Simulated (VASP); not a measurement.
A run of VASP 6.6.1 is set up as follows.

File INCAR:

```
PREC = Accurate ; ENCUT = 600
EDIFF = 1E-7 ; ISMEAR = 0
SIGMA = 0.05 ; LREAL = F
LASPH = T ; NELM = 80
ALGO = Normal ; ISIF = 3
LWAVE = F ; LCHARG = F
METAGGA = SCAN ; LMIXTAU = T
IBRION = 2 ; NSW = 40
EDIFFG = -0.01
```

KPOINTS

```
Automatic mesh
0
Gamma
  12 12 12
```

File POSCAR:

```
BPt
1.0
   -1.6113195500      1.6113195500      2.2516265200
    1.6113195500     -1.6113195500      2.2516265200
    1.6113195500      1.6113195500     -2.2516265200
B Pt
1 1
Direct
    0.5000000000      0.5000000000      0.0000000000
    0.0000000000      0.0000000000      0.0000000000
```

Potentials or basis: VASP PAW PBE potentials, release 64 (B, Pt).

Launch:

```sh
$ cat potpaw_PBE.64/B/POTCAR potpaw_PBE.64/Pt/POTCAR > POTCAR
$ mpirun -np 1 vasp_std > vasp.out
```

Question: Predict the space group after relaxing (to 0.05 Å).

Answer: Fm-3m (No. 225).

Question: What does it give for the band gap on the k mesh?

Answer: None (metal or under the smearing width).

Question: What does it give for the relaxed volume?

Answer: 11.22 Å³/atom.

Question: Predict the relaxed cell.

Answer: a = 3.166 Å, b = 3.166 Å, c = 3.166 Å, α = 120.00°, β = 120.00°, γ = 90.01°.

Final structure:
```yaml
crystal:
  lattice:
    - [-1.58300, 1.58300, 2.23842]
    - [1.58300, -1.58300, 2.23842]
    - [1.58300, 1.58300, -2.23842]
  atoms:
    - { symbol: B, position: [0.50000, 0.50000, 0.00000] }
    - { symbol: Pt, position: [0.00000, 0.00000, 0.00000] }
```

Caveat: the PAW data sets were made with another functional, which shifts forces and pressure a little. Spin-orbit coupling is left out, which matters for the levels of Pt.

The SCAN cell relaxation behind this (2 atoms in its input) took 18 min (wall time) on one MPI rank of Intel Xeon Platinum 8488C (Sapphire Rapids). The host was shared, so the time is rough.
